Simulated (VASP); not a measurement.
Runs of VASP 6.6.1 on Pa. The structure is tetragonal, space group I4/mmm (No. 139). The conventional cell has a = 3.856 Å, b = 3.856 Å, c = 3.448 Å, α = 90.00°, β = 90.00°, γ = 90.00°. Pa (site symmetry 4/mmm) is surrounded by 10 Pa at 3.23 to 3.45 Å. 

| cell | gap on the mesh (eV) | pressure (GPa) |
| --- | --- | --- |
| I4/mmm, 25.63 Å³/atom | none | -2.5 |
| I4/mmm, 27.23 Å³/atom | none | -7.2 |
| I4/mmm, 24.68 Å³/atom | none | 0.7 |
| I4/mmm, 26.22 Å³/atom | none | (a) |

Alike in all rows: task single point; level PBE; potentials or basis VASP PAW PBE potentials, release 64 (Pa); no spin polarisation; k mesh 18 × 18 × 18; cutoff (eV) 520; smearing gaussian 0.15 eV.

Fill in the values left out.

(a) -4.4.

Caveats: spin-orbit coupling is left out, which moves the levels of the heavy elements.

A k mesh can miss the band edges, and the runs leave out spin-orbit coupling on Pa.

A gap of «none» marks a metal or a gap under the smearing width.

Run times: 4 timed runs behind this (PBE single point) took 74 s to 2.3 min of wall time each, on one MPI rank of Intel Xeon Platinum 8559C (Emerald Rapids). Launch command: `mpirun -np 1 vasp_std > vasp.out`. The hosts were shared with other jobs, which can slow a run.
